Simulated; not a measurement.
Theory: DFT PBE, scalar-relativistic, plane waves, PAW. Settings: cutoff 420 eV, Γ-centred meshes spaced at most about 0.3 Å⁻¹, and about 0.25 Å⁻¹ or finer for metals (2π included), Gaussian smearing. No spin polarisation.

All energies are static (0 K, no zero-point motion).

Task: Order these relaxed structures of GaAs2 by energy, lowest first, with the energy over the lowest of them.
A.

```cif
data_structure
_symmetry_space_group_name_H-M 'P6/mmm'
_symmetry_Int_Tables_number 191
_cell_length_a 4.8773
_cell_length_b 4.8773
_cell_length_c 2.8825
_cell_angle_alpha 90.000
_cell_angle_beta 90.000
_cell_angle_gamma 120.000
_cell_volume 59.38
loop_
_atom_site_label
_atom_site_type_symbol
_atom_site_symmetry_multiplicity
_atom_site_Wyckoff_symbol
_atom_site_fract_x
_atom_site_fract_y
_atom_site_fract_z
_atom_site_occupancy
Ga1 Ga 1 a 0.00000 0.00000 0.00000 1
As1 As 2 d 0.33333 0.66667 0.50000 1
```

B.

```cif
data_structure
_symmetry_space_group_name_H-M 'Fm-3m'
_symmetry_Int_Tables_number 225
_cell_length_a 6.3643
_cell_length_b 6.3643
_cell_length_c 6.3643
_cell_angle_alpha 90.000
_cell_angle_beta 90.000
_cell_angle_gamma 90.000
_cell_volume 257.78
loop_
_atom_site_label
_atom_site_type_symbol
_atom_site_symmetry_multiplicity
_atom_site_Wyckoff_symbol
_atom_site_fract_x
_atom_site_fract_y
_atom_site_fract_z
_atom_site_occupancy
Ga1 Ga 4 a 0.00000 0.00000 0.00000 1
As1 As 8 c 0.25000 0.75000 0.75000 1
```

C.

```cif
data_structure
_symmetry_space_group_name_H-M 'P-62m'
_symmetry_Int_Tables_number 189
_cell_length_a 7.8456
_cell_length_b 7.8456
_cell_length_c 3.6122
_cell_angle_alpha 90.000
_cell_angle_beta 90.000
_cell_angle_gamma 120.000
_cell_volume 192.56
loop_
_atom_site_label
_atom_site_type_symbol
_atom_site_symmetry_multiplicity
_atom_site_Wyckoff_symbol
_atom_site_fract_x
_atom_site_fract_y
_atom_site_fract_z
_atom_site_occupancy
Ga1 Ga 2 c 0.33333 0.66667 0.00000 1
Ga2 Ga 1 b 0.00000 0.00000 0.50000 1
As1 As 3 f 0.30111 0.00000 0.00000 1
As2 As 3 g 0.53827 0.00000 0.50000 1
```

D.

```cif
data_structure
_symmetry_space_group_name_H-M 'P-3m1'
_symmetry_Int_Tables_number 164
_cell_length_a 3.9308
_cell_length_b 3.9308
_cell_length_c 11.4251
_cell_angle_alpha 90.000
_cell_angle_beta 90.000
_cell_angle_gamma 120.000
_cell_volume 152.88
loop_
_atom_site_label
_atom_site_type_symbol
_atom_site_symmetry_multiplicity
_atom_site_Wyckoff_symbol
_atom_site_fract_x
_atom_site_fract_y
_atom_site_fract_z
_atom_site_occupancy
Ga1 Ga 2 d 0.33333 0.66667 0.08306 1
As1 As 2 d 0.66667 0.33333 0.55693 1
As2 As 2 d 0.66667 0.33333 0.16375 1
```

E.

```cif
data_structure
_symmetry_space_group_name_H-M 'Pa-3'
_symmetry_Int_Tables_number 205
_cell_length_a 6.3239
_cell_length_b 6.3239
_cell_length_c 6.3239
_cell_angle_alpha 90.000
_cell_angle_beta 90.000
_cell_angle_gamma 90.000
_cell_volume 252.90
loop_
_atom_site_label
_atom_site_type_symbol
_atom_site_symmetry_multiplicity
_atom_site_Wyckoff_symbol
_atom_site_fract_x
_atom_site_fract_y
_atom_site_fract_z
_atom_site_occupancy
Ga1 Ga 4 a 0.00000 0.50000 0.50000 1
As1 As 8 c 0.89066 0.10934 0.60934 1
```

Result: D (0 meV/atom), E (44 meV/atom), A (243 meV/atom), C (262 meV/atom), B (315 meV/atom). Forms: D P-3m1; E pyrite type, Pa-3; A P6/mmm; C P-62m; B fluorite type, Fm-3m. Counting As atoms around Ga (those within 1.25 times the shortest such distance or 1.15 times the sum of covalent radii, 1.27 where that leaves under three; a plus sign parts nearer from farther groups; the shortest distance is added where it exceeds 1.18 times the sum of covalent radii; a slash parts the counts of unlike sites): D has Ga 3+1; E has Ga 6; A has Ga 12 from 3.2 Å; C has Ga 6+3 from 3.0 Å/9; B has Ga 8. D holds As–As nets (shortest 2.62 Å); E holds As–As pairs (shortest 2.40 Å); C holds As–As chains (shortest 2.59 Å) (bonds between like non-metal atoms; other contacts aren't counted). All come from invented guesses.

For metals, differences of a few meV/atom aren't resolved. Weakly bound directions are ill-defined at this level, which has no dispersion term (P-3m1), and this can change margins and order among such cells. In P6/mmm, P-62m, Fm-3m an odd number of electrons in the primitive cell allows no gap without spin; a larger cell or a magnetic state could open one. Cells relaxed within their symmetry can be saddle points. Some types were kept out of the candidates beforehand, so the set may lack a known form.
